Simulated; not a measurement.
## O on Co(0001): change of the work function

Aim: the work function of Co(0001) at several coverages of O (fcc site), and the dipole that each adsorbate carries.

Main program and level: unnamed code; plane-wave DFT, PBE, built-in PAW.

## 1. The structure

The cell holds 4 atoms: 4 Co. Cell: a = 2.510 Å, b = 2.510 Å, c = 24.107 Å, α = 90.0°, β = 90.0°, γ = 60.0°. Vacuum lies along c.

## 2. The clean slab

The bare slab comes first, as the zero from which every change is counted. The two lowest layers are held at bulk places and the upper ones relax. The dipole correction removes the false field that a one-sided slab makes across the periodic vacuum, so each face gets a flat vacuum level of its own.

input.yaml reads:

```yaml
crystal:
  lattice:
    - [2.51, 0.0, 0.0]
    - [1.255, 2.1737237635, 0.0]
    - [0.0, 0.0, 24.10683]
  atoms:
    - { symbol: Co, position: [0.6666666667, 0.6666666667, 0.3733381784], spin: 1.7 }
    - { symbol: Co, position: [0.0, 0.0, 0.4577793928], spin: 1.7 }
    - { symbol: Co, position: [0.6666666667, 0.6666666667, 0.5422206072], spin: 1.7 }
    - { symbol: Co, position: [0.0, 0.0, 0.6266618216], spin: 1.7 }
magnetization:
  spin_polarized: true
kpoints:
  mp_grid: { grid: [12, 12, 1] }
hamiltonian:
  xc: pbe
scf:
  occupations: { method: fermi_dirac, width: 0.1 }
  convergence: { dr2_threshold: 1.0e-08 }
efield:
  axis: 3
  dipole_correction: true
  ramp_position: 0.97
  ramp_width: 0.06
relax:
  f_tol: 0.02
  max_steps: 60
  constraints: [{ sites: [0, 1] }]
output:
  write_potential: true
  write_density: true
  volumetric_format: npy
```

Started as:

```sh
> dft run input.yaml --threads 4 --pin off --max-ram 16384MiB --backend cpu --events-out ev --progress --plain --runs-dir out
```

Numbers of over 12 decimals in the logs are rounded to 6 here.

Log:

```text
Engine: dft, aarch64-unknown-linux-gnu
Pseudopotentials: kind: paw
Pseudopotential: Co, paw, valence charge 17, recommended cutoff 420 eV (normal), Co.paw
Functional definition: PBE
  parameter kappa = 0.804
  parameter beta = 0.066725
  exchange = pbe_x(kappa = kappa, mu = beta*pi^2/3)
  correlation = pbe_c(beta = beta)
Crystal: 4 atoms, lattice volume = 131.528 Å³
Basis set: ecut = 420 eV, 2559 PW (Γ), exchange–correlation on 36×36×324 points (8 copies of the dense FFT grid, shifted against one another)
Bands: 45, of which v1, the nominal top of the filled ones, is band 34 counted from 1 (33 counted from 0)
Symmetry: 6 space group operations
k-points: 19 of 144 (time reversal used)
Non-local potential: Co, projectors of the file, l = 0: 3, l = 1: 2, l = 2: 3, l = 3: 1
PAW form: soft (Blöchl's): semilocal exchange-correlation on the pseudo side does not see the compensation charge
PAW one-centre angular grid: Co, 590 points (default); XC on 64 Gauss nodes
Initial density: superposition of atomic densities (neutral atoms: chi_scale 0, normalization atom)
Starting moments: Σ|m| = 6.8 μB on 4 of 4 sites
Initial wavefunctions: pseudopotential atomic-orbital guess
Functional: x = pbe(κ = 0.804, μ = 0.219515), c = pbe(β = 0.066725)
SCF iter   1: F=—  HF=-20501.283179 eV  |F-HF|=—  |Δ(HF+E_count)|=         —  Δρ=4.96e-2 (↑1.05e-2 ↓4.96e-2)  dr2=5.44e0  dr2_m=7.36e-1  M=6.870 μB ∫|m|=7.076 μB  β_m=1.00  ethr=3.10e-3  p=0.000 e·Å  D=5.04e-13 V/Å  ΔV_dip=-0.00 eV  dr2_dipole=6.91e-14  V_vac-E_F(+/−)=7.43/7.43 eV  ⟨swp⟩=11.6  Hψ=9064  notcnv=0  defer=12
Mixer restart at iter 1: flushing history
efield: sawtooth ramp at fractional position 0.9700 (set: `efield.ramp_position`, or a place that a band, a saddle search or an elastic batch's reference lends), width 0.0600; the density the first Hamiltonian is built on has a dipole p = 0.000 e·Å; the dipole correction subtracts the counter field D = 5.04e-13 V/Å, which shifts the + side's vacuum level by -0.00 eV against the − side's; the planar-averaged density in the ramp window peaks in size at 9.3e-6 e/Å³
preconditioner: auto → LDOS  [metal: Δε(μ)=0.017 eV  Ē_g=6.887 eV  σ=0.100 eV  W_gap=0.04  n_scr=18 (ndim 8)  ℏωp=19.4 eV  f_vac=0.597  D(μ)=4.76/eV (n_scr^D=18)]
spin=Collinear: LDOS preconditioning applied to the charge; magnetization (m = ρ↑ − ρ↓) channel mixes plain (no charge-response kernel on spin).
SCF iter   2: F=—  HF=-20500.677815 eV  |F-HF|=—  |Δ(HF+E_count)|=   6.05e-1  Δρ=1.21e-2 (↑1.21e-2 ↓7.84e-3)  dr2=4.83e-1  dr2_m=7.43e-2  M=6.898 μB ∫|m|=7.367 μB  β_m=0.34  ethr=3.10e-3  p=-0.000 e·Å  D=-2.46e-5 V/Å  ΔV_dip=0.00 eV  dr2_dipole=1.91e-7  V_vac-E_F(+/−)=6.53/6.53 eV  ⟨swp⟩=2.7  Hψ=3071  notcnv=0  defer=51
density mixer auto → msr1: a metal under ldos (density of states about μ 3.22 of a free-electron gas's, 18 screened modes)
SCF iter   3: F=—  HF=-20501.994777 eV  |F-HF|=—  |Δ(HF+E_count)|=    1.32e0  Δρ=4.76e-3 (↑4.76e-3 ↓4.65e-3)  dr2=9.37e-2  dr2_m=1.60e-2  M=6.919 μB ∫|m|=7.458 μB  β_m=0.48  ethr=7.10e-4  p=-0.000 e·Å  D=-4.93e-6 V/Å  ΔV_dip=0.00 eV  dr2_dipole=8.08e-8  V_vac-E_F(+/−)=5.92/5.92 eV  ⟨swp⟩=2.9  Hψ=2992  notcnv=0  defer=51
SCF iter   4: F=—  HF=-20502.978219 eV  |F-HF|=—  |Δ(HF+E_count)|=         —  Δρ=5.17e-3 (↑5.17e-3 ↓2.79e-3)  dr2=4.72e-2  dr2_m=7.71e-3  M=6.980 μB ∫|m|=7.615 μB  β_m=0.48  ethr=1.38e-4  p=0.000 e·Å  D=1.00e-6 V/Å  ΔV_dip=-0.00 eV  dr2_dipole=3.72e-8  V_vac-E_F(+/−)=5.27/5.27 eV  ⟨swp⟩=3.2  Hψ=3763  notcnv=0  defer=53
SCF iter   5: F=—  HF=-20503.130186 eV  |F-HF|=—  |Δ(HF+E_count)|=   1.52e-1  Δρ=2.48e-3 (↑1.51e-3 ↓2.48e-3)  dr2=1.24e-2  dr2_m=1.57e-3  M=6.908 μB ∫|m|=7.565 μB  β_m=0.64  ethr=6.94e-5  p=0.000 e·Å  D=1.27e-6 V/Å  ΔV_dip=-0.00 eV  dr2_dipole=5.37e-10  V_vac-E_F(+/−)=5.11/5.11 eV  ⟨swp⟩=2.2  Hψ=3111  notcnv=0  defer=53
SCF iter   6: F=—  HF=-20503.154936 eV  |F-HF|=—  |Δ(HF+E_count)|=   2.48e-2  Δρ=1.15e-3 (↑8.50e-4 ↓1.15e-3)  dr2=3.50e-3  dr2_m=1.52e-4  M=6.880 μB ∫|m|=7.545 μB  β_m=0.80  ethr=1.83e-5  p=0.000 e·Å  D=2.95e-6 V/Å  ΔV_dip=-0.00 eV  dr2_dipole=6.98e-9  V_vac-E_F(+/−)=5.04/5.04 eV  ⟨swp⟩=2.1  Hψ=2807  notcnv=0  defer=53
SCF iter   7: F=—  HF=-20503.158756 eV  |F-HF|=—  |Δ(HF+E_count)|=   3.82e-3  Δρ=5.96e-4 (↑5.02e-4 ↓5.96e-4)  dr2=1.26e-3  dr2_m=2.25e-5  M=6.862 μB ∫|m|=7.535 μB  β_m=0.70  ethr=5.15e-6  p=-0.000 e·Å  D=-6.61e-6 V/Å  ΔV_dip=0.00 eV  dr2_dipole=4.71e-8  V_vac-E_F(+/−)=5.00/5.00 eV  ⟨swp⟩=2.4  Hψ=3309  notcnv=0  defer=55
SCF iter   8: F=—  HF=-20503.158660 eV  |F-HF|=—  |Δ(HF+E_count)|=   9.67e-5  Δρ=1.88e-4 (↑1.88e-4 ↓1.66e-4)  dr2=7.45e-5  dr2_m=6.98e-6  M=6.861 μB ∫|m|=7.536 μB  β_m=0.70  ethr=1.85e-6  p=0.000 e·Å  D=1.90e-6 V/Å  ΔV_dip=-0.00 eV  dr2_dipole=1.38e-10  V_vac-E_F(+/−)=4.99/4.99 eV  ⟨swp⟩=2.4  Hψ=3092  notcnv=0  defer=56
SCF iter   9: F=—  HF=-20503.158672 eV  |F-HF|=—  |Δ(HF+E_count)|=   1.27e-5  Δρ=6.53e-5 (↑3.95e-5 ↓6.53e-5)  dr2=5.92e-6  dr2_m=2.71e-6  M=6.858 μB ∫|m|=7.537 μB  β_m=0.79  ethr=1.10e-7  p=-0.000 e·Å  D=-1.04e-6 V/Å  ΔV_dip=0.00 eV  dr2_dipole=6.55e-10  V_vac-E_F(+/−)=4.98/4.98 eV  ⟨swp⟩=2.6  Hψ=2918  notcnv=0  defer=56
SCF iter  10: F=—  HF=-20503.158675 eV  |F-HF|=—  |Δ(HF+E_count)|=   2.25e-6  Δρ=3.81e-5 (↑3.81e-5 ↓2.00e-5)  dr2=3.10e-6  dr2_m=1.73e-7  M=6.858 μB ∫|m|=7.537 μB  β_m=0.68  ethr=8.70e-9  p=0.000 e·Å  D=2.53e-6 V/Å  ΔV_dip=-0.00 eV  dr2_dipole=6.49e-9  V_vac-E_F(+/−)=4.98/4.98 eV  ⟨swp⟩=2.4  Hψ=2802  notcnv=0  defer=56
SCF iter  11: F=—  HF=-20503.158675 eV  |F-HF|=—  |Δ(HF+E_count)|=   4.99e-7  Δρ=1.15e-5 (↑6.30e-6 ↓1.15e-5)  dr2=2.56e-7  dr2_m=6.68e-8  M=6.857 μB ∫|m|=7.537 μB  β_m=0.59  ethr=4.56e-9  p=-0.000 e·Å  D=-2.92e-6 V/Å  ΔV_dip=0.00 eV  dr2_dipole=1.05e-8  V_vac-E_F(+/−)=4.98/4.98 eV  ⟨swp⟩=2.3  Hψ=2831  notcnv=0  defer=56
SCF iter  12: F=—  HF=-20503.158675 eV  |F-HF|=—  |Δ(HF+E_count)|=   9.93e-8  Δρ=6.32e-6 (↑3.05e-6 ↓6.32e-6)  dr2=3.02e-8  dr2_m=2.20e-8  M=6.857 μB ∫|m|=7.537 μB  β_m=0.79  ethr=3.77e-10  p=0.000 e·Å  D=3.20e-7 V/Å  ΔV_dip=-0.00 eV  dr2_dipole=3.26e-10  V_vac-E_F(+/−)=4.98/4.98 eV  ⟨swp⟩=2.3  Hψ=2600  notcnv=0  defer=56
SCF iter  13: F=—  HF=-20503.158675 eV  |F-HF|=—  |Δ(HF+E_count)|=   8.20e-8  Δρ=3.67e-6 (↑3.67e-6 ↓3.22e-6)  dr2=5.57e-8  dr2_m=3.60e-9  M=6.857 μB ∫|m|=7.538 μB  β_m=0.63  ethr=4.44e-11  p=-0.000 e·Å  D=-2.65e-6 V/Å  ΔV_dip=0.00 eV  dr2_dipole=1.06e-8  V_vac-E_F(+/−)=4.98/4.98 eV  ⟨swp⟩=3.1  Hψ=3575  notcnv=0  defer=56
[...]
preconditioner: auto → LDOS  [metal: Δε(μ)=0.011 eV  Ē_g=6.720 eV  σ=0.100 eV  W_gap=0.03  n_scr=12 (ndim 8)  ℏωp=19.4 eV  f_vac=0.612  D(μ)=3.74/eV (n_scr^D=16)]
spin=Collinear: LDOS preconditioning applied to the charge; magnetization (m = ρ↑ − ρ↓) channel mixes plain (no charge-response kernel on spin).
SCF iter   2: F=—  HF=-20503.182460 eV  |F-HF|=—  |Δ(HF+E_count)|=   6.54e-5  Δρ=1.31e-4 (↑1.31e-4 ↓1.26e-4)  dr2=3.27e-4  dr2_m=1.50e-6  M=6.834 μB ∫|m|=7.500 μB  β_m=0.31  ethr=1.53e-6  p=0.002 e·Å  D=2.56e-3 V/Å  ΔV_dip=-0.06 eV  dr2_dipole=1.26e-4  V_vac-E_F(+/−)=4.93/4.99 eV  ⟨swp⟩=2.1  Hψ=2531  notcnv=0  defer=64
density mixer auto → msr1: a metal under ldos (density of states about μ 2.82 of a free-electron gas's, 18 screened modes)
SCF iter   3: F=—  HF=-20503.182459 eV  |F-HF|=—  |Δ(HF+E_count)|=   8.64e-7  Δρ=1.32e-4 (↑1.32e-4 ↓6.95e-5)  dr2=8.49e-5  dr2_m=6.29e-6  M=6.834 μB ∫|m|=7.500 μB  β_m=0.44  ethr=4.81e-7  p=0.002 e·Å  D=2.44e-3 V/Å  ΔV_dip=-0.06 eV  dr2_dipole=2.77e-5  V_vac-E_F(+/−)=4.93/4.99 eV  ⟨swp⟩=1.6  Hψ=1860  notcnv=0  defer=64
SCF iter   4: F=—  HF=-20503.182475 eV  |F-HF|=—  |Δ(HF+E_count)|=   1.58e-5  Δρ=6.00e-5 (↑5.17e-5 ↓6.00e-5)  dr2=2.34e-5  dr2_m=2.73e-6  M=6.835 μB ∫|m|=7.501 μB  β_m=0.50  ethr=1.25e-7  p=0.002 e·Å  D=2.49e-3 V/Å  ΔV_dip=-0.06 eV  dr2_dipole=6.53e-6  V_vac-E_F(+/−)=4.93/4.99 eV  ⟨swp⟩=1.8  Hψ=2028  notcnv=0  defer=64
SCF iter   5: F=—  HF=-20503.182484 eV  |F-HF|=—  |Δ(HF+E_count)|=   8.94e-6  Δρ=5.34e-5 (↑5.34e-5 ↓3.33e-5)  dr2=7.93e-7  dr2_m=2.13e-6  M=6.836 μB ∫|m|=7.501 μB  β_m=0.64  ethr=3.44e-8  p=0.002 e·Å  D=2.54e-3 V/Å  ΔV_dip=-0.06 eV  dr2_dipole=1.53e-7  V_vac-E_F(+/−)=4.93/4.99 eV  ⟨swp⟩=2.0  Hψ=2380  notcnv=0  defer=64
SCF iter   6: F=—  HF=-20503.182487 eV  |F-HF|=—  |Δ(HF+E_count)|=   3.70e-6  Δρ=2.43e-5 (↑2.43e-5 ↓7.21e-6)  dr2=7.27e-7  dr2_m=1.91e-7  M=6.836 μB ∫|m|=7.502 μB  β_m=0.65  ethr=1.17e-9  p=0.002 e·Å  D=2.57e-3 V/Å  ΔV_dip=-0.06 eV  dr2_dipole=2.86e-8  V_vac-E_F(+/−)=4.93/4.99 eV  ⟨swp⟩=3.0  Hψ=3471  notcnv=0  defer=64
SCF iter   7: F=—  HF=-20503.182487 eV  |F-HF|=—  |Δ(HF+E_count)|=   1.19e-7  Δρ=9.49e-6 (↑8.56e-6 ↓9.49e-6)  dr2=4.08e-7  dr2_m=2.71e-8  M=6.836 μB ∫|m|=7.502 μB  β_m=0.57  ethr=1.07e-9  p=0.002 e·Å  D=2.57e-3 V/Å  ΔV_dip=-0.06 eV  dr2_dipole=7.01e-8  V_vac-E_F(+/−)=4.93/4.99 eV  ⟨swp⟩=2.0  Hψ=2982  notcnv=0  defer=64
SCF iter   8: F=—  HF=-20503.182487 eV  |F-HF|=—  |Δ(HF+E_count)|=   3.91e-8  Δρ=3.66e-6 (↑3.66e-6 ↓2.36e-6)  dr2=1.56e-8  dr2_m=9.75e-9  M=6.836 μB ∫|m|=7.502 μB  β_m=0.70  ethr=6.00e-10  p=0.002 e·Å  D=2.57e-3 V/Å  ΔV_dip=-0.06 eV  dr2_dipole=9.30e-10  V_vac-E_F(+/−)=4.93/4.99 eV  ⟨swp⟩=2.4  Hψ=2856  notcnv=0  defer=64
SCF iter   9: F=—  HF=-20503.182487 eV  |F-HF|=—  |Δ(HF+E_count)|=   4.03e-8  Δρ=1.38e-6 (↑1.31e-6 ↓1.38e-6)  dr2=4.04e-9  dr2_m=1.04e-9  M=6.836 μB ∫|m|=7.502 μB  β_m=0.65  ethr=2.30e-11  p=0.002 e·Å  D=2.57e-3 V/Å  ΔV_dip=-0.06 eV  dr2_dipole=1.27e-10  V_vac-E_F(+/−)=4.93/4.99 eV  ⟨swp⟩=2.8  Hψ=3042  notcnv=0  defer=64
SCF iter  10: F=—  HF=-20503.182487 eV  |F-HF|=—  |Δ(HF+E_count)|=   7.22e-9  Δρ=1.37e-6 (↑8.82e-7 ↓1.37e-6)  dr2=1.39e-8  dr2_m=3.69e-10  M=6.836 μB ∫|m|=7.502 μB  β_m=0.67  ethr=5.94e-12  p=0.002 e·Å  D=2.57e-3 V/Å  ΔV_dip=-0.06 eV  dr2_dipole=4.02e-9  V_vac-E_F(+/−)=4.93/4.99 eV  ⟨swp⟩=2.8  Hψ=3515  notcnv=0  defer=64
SCF iter  11: F=-20503.182487 eV  HF=-20503.182487 eV  |F-HF|=5.18e-9  |Δ(HF+E_count)|=   2.51e-9  Δρ=8.80e-7 (↑3.13e-7 ↓8.80e-7)  dr2=4.60e-9  dr2_m=2.09e-10  M=6.836 μB ∫|m|=7.502 μB  ethr=5.94e-12  p=0.002 e·Å  D=2.57e-3 V/Å  ΔV_dip=-0.06 eV  dr2_dipole=1.32e-9  V_vac-E_F(+/−)=4.93/4.99 eV  ⟨swp⟩=7.0  Hψ=9563  notcnv=0
SCF 4 converged in 11 iterations: F = -20503.182487 eV  dr2 = 4.60e-9
relax step   4: F+E_penalty+E_count = -20503.18248727 eV  Δ(F+E_penalty+E_count) = -2.578e-4 eV  max|allowed force component| = 6.602e-3 eV/Å  Δτ_max = 0.0084 Å  (11 SCF iters, accepted)
NSCF: frozen V_eff on 19 k-points
the band table was solved once a step of the walk had ended and its energy, with any forces and stress, was formed, with the checks that follow a solve (9233 applications of the Hamiltonian). They found nothing against the state; the energy, forces and stress were not computed again (output.eigenvalues in the input reference)
WARN: The output density's exchange-correlation potential varies sharply where the density is thin. Do not read a vacuum level from v_tot or v_xc, or from such a field of the output density. On a cell that repeats whose density bears no net charge and no dipole along the vacuum's axis use v_es (v_loc + v_h of the components); under efield.dipole_correction with no amplitude use v_es + v_field, which holds any externa [...]
SCF converged after 11 iterations
Magnetization: 6.8365 μB (37.4182 up, 30.5818 down)
Absolute magnetization: 7.5041 μB (∫|ρ↑−ρ↓|, with the PAW one-centre terms)
Spin contamination: 0.1418 ħ² per cell (⟨S²⟩ above its minimum at these occupations)
Per-site moments (μB) at R_I (Å): [(1.819632, 1.030734), (1.757752, 1.030734), (1.742027, 1.000660), (1.792708, 1.000660)]
Free energy (F): -20503.182487 eV
Harris-Foulkes:  -20503.182487 eV  (|F-HF|=5.18e-9)
Internal energy: -20503.052780 eV  (E = F + TS)
E sigma→0 (E₀):  -20503.117634 eV
Entropy (-TS):   -0.129707 eV (-32.427 meV/atom)
Fermi energy:    2.954768 eV
Dipole field:    D = 0.002626 V/Å  (p = 0.001909 e·Å, saw-weighted, corrected)
Work function:   Φ+ = 4.9253 eV   Φ− = 4.9886 eV
Levels:          The Fermi level and band energies are counted from a zero that moves with the ramp; work functions are not
--- Per-component energies (eV) ---
  E_band       = -2041.790011
  E_kinetic    = 1808.861082
  E_local      = -151342.607085  (includes V_loc(G=0)·N_el)
  E_nonlocal   = 1821.381808
  E_hartree    = 74222.730396
  E_xc         = -632.279232
  E_vxc        = -815.577330  (∫ρ·V_xc dr)
  E_paw        = -6063.646017  (= ΣΔE_a)
  E_vpaw       = -1959.317964  (= ΣTr[D̂ρ^β])
  E_aug_tail   = 0.000301  (compensation charges beyond the density's cutoff)
  E_efield     = 0.000003  (sawtooth field / dipole correction)
  E_vefield    = 0.003157  (∫n·V_field dr)
  E_ewald      = 59682.505964
  E_smearing   = -0.129707  (= −TS)
  E_closure    = -0.000000  (closes the sum)
  Σ components = -20503.182487   (vs F -20503.182487, Δ=0.00e0)
--- Forces (eV/Å), atoms counted from 1 ---
  atom   1  Co     0.00000000     0.00000000     0.50233302
  atom   2  Co    -0.00000000     0.00000000    -0.49982607
  atom   3  Co     0.00000000    -0.00000000     0.00407533
  atom   4  Co    -0.00000000    -0.00000000    -0.00660206
  max |Σ_I F_I| component: 1.98e-5 eV/Å
--- Band table (eV; the first three rows and the last of 38) ---
  k-point 0 ↑: bands = [... 30 lower, 0.6027, 1.1317, 1.1317, 1.5257, 1.5257, 1.8851, 1.8851, 2.0257, ... 7 higher]
  k-point 1 ↑: bands = [... 30 lower, 0.6932, 1.0395, 1.1017, 1.3850, 1.5039, 1.5354, 1.7908, 1.8846, ... 7 higher]
  k-point 2 ↑: bands = [... 30 lower, 0.8036, 0.9408, 1.0332, 1.1441, 1.4384, 1.4726, 1.8810, 2.0831, ... 7 higher]
  k-point 18 ↓: bands = [... 30 lower, 3.1142, 3.7214, 3.7507, 3.8049, 3.9140, 3.9574, 8.5075, 8.8942, ... 7 higher]
--- Relaxed structure (4 steps of the walk, 4 accepted, 0 SCFs on fresh bases) ---
  F+E_penalty+E_count = -20503.18248727 eV   max|allowed force component| = 6.602e-3 eV/Å
  atoms:
    - { symbol: Co, position: [0.666667, 0.666667, 0.373338] }
    - { symbol: Co, position: [0.0, 0.0, 0.4577793928] }
    - { symbol: Co, position: [0.666667, 0.666667, 0.542627] }
    - { symbol: Co, position: [-4.105840236310963e-18, 0, 0.623327] }
```

Run time: 61 s. Hardware: 4 threads of Arm Neoverse N1, shared host; peak memory 0.53 GiB; 3.9 min of CPU time.

The steps of the relaxation:

```
step  energy less that of the first step (eV)  largest force component (eV/Å)
   1                                   0.0000                          0.4887
   2                                  -0.0156                          0.3161
   3                                  -0.0236                          0.0611
   4                                  -0.0238                          0.0066
```

Forces are held to the 6 operations that the run works with; a distortion that breaks them can't arise in this run.

The atoms that moved most (Å):

```
atom     dx     dy      dz  length
 Co4  0.000  0.000  -0.080   0.080
 Co3  0.000  0.000   0.010   0.010
```

Final coordinates:

```xyz
4
Lattice="2.5100 0.0000 0.0000 1.2550 2.1737 0.0000 0.0000 0.0000 24.1068" Properties=species:S:1:pos:R:3
Co    2.5100    1.4491    9.0000
Co    0.0000    0.0000   11.0356
Co    2.5100    1.4491   13.0810
Co    0.0000    0.0000   15.0264
```

This step gave:

| Item | Value |
| --- | --- |
| energy at zero smearing | -20503.1176 eV |
| total moment | 6.836 μB |
| site moments | 1.820, 1.758, 1.742, 1.793 μB |
| work function, upper face | 4.925 eV |
| work function, lower face | 4.989 eV |
| dipole along the normal | 0.001909 e·Å |
| step between the vacuum levels | -0.06331 eV |

Running mean over 2.03561 Å of the planar mean; the ramp of the sawtooth is left out. Electron's electrostatic potential energy less the Fermi level against z:

```
z (Å)  electron's electrostatic potential energy less the Fermi level (eV)
  3.0                                                                 4.99
  3.5                                                                 4.99
  4.0                                                                 4.99
  4.5                                                                 4.99
  5.0                                                                 4.98
  5.5                                                                 4.97
  6.0                                                                 4.92
  6.5                                                                 4.76
  7.0                                                                 4.21
  7.5                                                                 1.91
  8.0                                                                -3.46
  8.5                                                                -8.57
  9.0                                                                -10.3
  9.5                                                                -10.5
 10.0                                                                -10.5
 10.5                                                                -10.5
 11.0                                                                -10.6
 11.5                                                                -10.5
 12.0                                                                -10.5
 12.5                                                                -10.5
 13.0                                                                -10.6
 13.5                                                                -11.1
 14.0                                                                -11.5
 14.5                                                                -11.2
 15.0                                                                -10.4
 15.5                                                                -8.77
 16.0                                                                -3.80
 16.5                                                                 1.67
 17.0                                                                 4.09
 17.5                                                                 4.69
 18.0                                                                 4.86
 18.5                                                                 4.91
 19.0                                                                 4.92
 19.5                                                                 4.92
 20.0                                                                 4.93
 20.5                                                                 4.93
 21.0                                                                 4.93
```

Site moment by atom:

```
atom  site moment (μB)
 Co1              1.82
 Co2              1.76
 Co3              1.74
 Co4              1.79
```

The relaxation took 4 steps and lowered the energy by 0.024 eV; the largest force on the free atoms ends at 0.0066 eV/Å.

The work function of the upper face is 4.93 eV.

(Continued in part 2 of 4.)

[Logs are printed without paths, hosts, clocks, repeated set-up lines and the standing remarks that a program may print on its own settings, such as how far it seeks lower states.]

[Hosts, paths, dates, database ids (printed as entryN), source tags and the programs' standing remarks are cut or masked in the printed files.]

[Maps of the electrostatic potential energy from the program leave out the sawtooth potential of an applied field or a dipole correction, so their vacuum need not be flat; planar profiles and work functions include it.]
